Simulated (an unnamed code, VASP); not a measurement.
**Two plane-wave programs on Ge**

Contents of POSCAR:

```
Ge
1.0
   -1.8452277143      1.8452277143      1.8452277143
    1.8452277143     -1.8452277143      1.8452277143
    1.8452277143      1.8452277143     -1.8452277143
Ge
1
Direct
    0.0000000000      0.0000000000      0.0000000000
```

File INCAR.step1:

```
PREC = Accurate
ENCUT = 600
ISMEAR = 0
SIGMA = 0.1
LREAL = F
LASPH = T
NELM = 100
GGA = PE
ALGO = Normal
EDIFF = 1E-4
LWAVE = T
LCHARG = F
```

The input INCAR.step2:

```
PREC = Accurate
ENCUT = 600
EDIFF = 1E-6
ISMEAR = 0
SIGMA = 0.1
LREAL = F
LASPH = T
NELM = 100
ALGO = Normal
ISIF = 3
LWAVE = F
LCHARG = F
METAGGA = R2SCAN
LMIXTAU = T
IBRION = 2
NSW = 90
EDIFFG = -0.04
ISTART = 1
```

Contents of KPOINTS:

```
Automatic mesh
0
Gamma
  6 6 6
```

Input for the unnamed code:

```yaml
crystal:
  lattice:
    - [-1.8452277143, 1.8452277143, 1.8452277143]
    - [1.8452277143, -1.8452277143, 1.8452277143]
    - [1.8452277143, 1.8452277143, -1.8452277143]
  atoms:
    - { symbol: Ge, position: [0.0, 0.0, 0.0] }
basis:
  ecutwfc: 500
kpoints:
  mp_grid: { grid: [6, 6, 6] }
hamiltonian:
  xc: r2scan
scf:
  occupations: { method: gaussian, width: 0.1 }
  lower_state_search: "off"
output:
  forces: true
  stress: true
  eigenvalues: true
relax:
  adjacent_minimum: "off"
  f_tol: 0.04
  max_steps: 70
  cell: { stress_tol: 0.4 }
```

Alike in both runs: task relaxation of cell and atoms; functional r2SCAN; k mesh 6 × 6 × 6; occupations gaussian, width 0.1 eV; no spin polarisation.

|  | VASP | unnamed code |
| --- | --- | --- |
| version | VASP 6.6.1 | unnamed code |
| potentials or method | VASP PAW PBE potentials, release 64 (Ge_d) | scalar-relativistic, plane waves, PAW |
| plane-wave cutoff (eV) | 600 | 500 |
| valence electrons in the cell | 14 | 14 |

|  | VASP | unnamed code | unnamed code less VASP |
| --- | --- | --- | --- |
| gap on the k mesh at the Fermi level, each at its own relaxed structure (eV) | none | none | - |
| relaxed volume (Å³/atom) | 18.73 | 18.88 | +0.151 |
| relaxed cell length with the largest relative difference (Å) | 2.898 | 2.905 | +0.0078 |
| energy change over the relaxation (meV/atom) | -299 | -294 | +5.0 |

A gap of «none» marks a metal or a gap that the smearing closes.

Caveats: the k mesh is coarse (spacing up to 0.40 Å⁻¹), so the values aren't converged; the volume moved by over 15 %; the PAW data sets were made with another functional, which shifts forces and pressure a little (VASP).
